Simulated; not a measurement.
Level of theory: DFT PBE, scalar-relativistic, plane waves, PAW. All cells share a 420 eV cutoff and Γ-centred k meshes spaced about 0.3 Å⁻¹ or finer (0.25 for metals, 2π included). No spin polarisation in the final relaxations.

Temperature and zero-point effects are left out. All come from trial cells, and lower structures may exist.

Problem. These unrelaxed guesses for La3Hf2O3 are each relaxed within their symmetry. Order them by the energy at which they end, lowest first.
A.

```
CELL_PARAMETERS angstrom
2.77684 1.60321 6.23205
-2.77684 1.60321 6.23205
0.00000 -3.20642 6.23205
ATOMIC_POSITIONS crystal
La 0.50000 0.50000 0.50000
La 0.08130 0.08130 0.08130
La 0.91870 0.91870 0.91870
Hf 0.24710 0.24710 0.24710
Hf 0.75290 0.75290 0.75290
O 0.50000 0.50000 0.00000
O 0.00000 0.50000 0.50000
O 0.50000 0.00000 0.50000
```

B.

```
CELL_PARAMETERS angstrom
3.44071 1.98649 4.69266
-3.44071 1.98649 4.69266
0.00000 -3.97299 4.69266
ATOMIC_POSITIONS crystal
La 0.50000 0.50000 0.00000
La 0.00000 0.50000 0.50000
La 0.50000 0.00000 0.50000
Hf 0.21710 0.21710 0.21710
Hf 0.78290 0.78290 0.78290
O 0.00000 0.00000 0.50000
O 0.50000 0.00000 0.00000
O 0.00000 0.50000 0.00000
```

C.

```
CELL_PARAMETERS angstrom
3.56432 2.05786 3.80539
-3.56432 2.05786 3.80539
0.00000 -4.11572 3.80539
ATOMIC_POSITIONS crystal
La 0.41330 0.95473 0.41330
La 0.41330 0.41330 0.95473
La 0.95473 0.41330 0.41330
Hf 0.11658 0.11658 0.11658
Hf 0.86409 0.86409 0.86409
O 0.62081 0.13604 0.62081
O 0.62081 0.62081 0.13604
O 0.13604 0.62081 0.62081
```

Solution. B (ends in R-3m, 0 meV/atom), C (ends in R3m, 256 meV/atom), A (ends in R-3m, 287 meV/atom).

These runs have no spin–orbit coupling, which can matter for Hf. In R-3m at 20.9 Å³/atom, R3m, R-3m at 26.9 Å³/atom an odd number of electrons in the primitive cell allows no gap without spin; a larger cell or a magnetic state could open one. A magnetic state wasn't ruled out in cells without spin, among them R-3m at 20.9 Å³/atom, R3m, R-3m at 26.9 Å³/atom. Cells relaxed within their symmetry can be saddle points. Some types were kept out of the candidates beforehand, so the set may lack a known form.

Cost: 6 of the runs behind this (PBE cell relaxation; inputs of 8 atoms) needed 74 s to 7.3 min of wall time each (median 3 min), on one thread of Arm Neoverse V2. Launch command: `dft run input.yaml --threads 1 --pin off --max-ram 2560MiB --backend cpu --events-out ev --progress --plain --runs-dir out`. The hosts were shared, and the program was a development build.
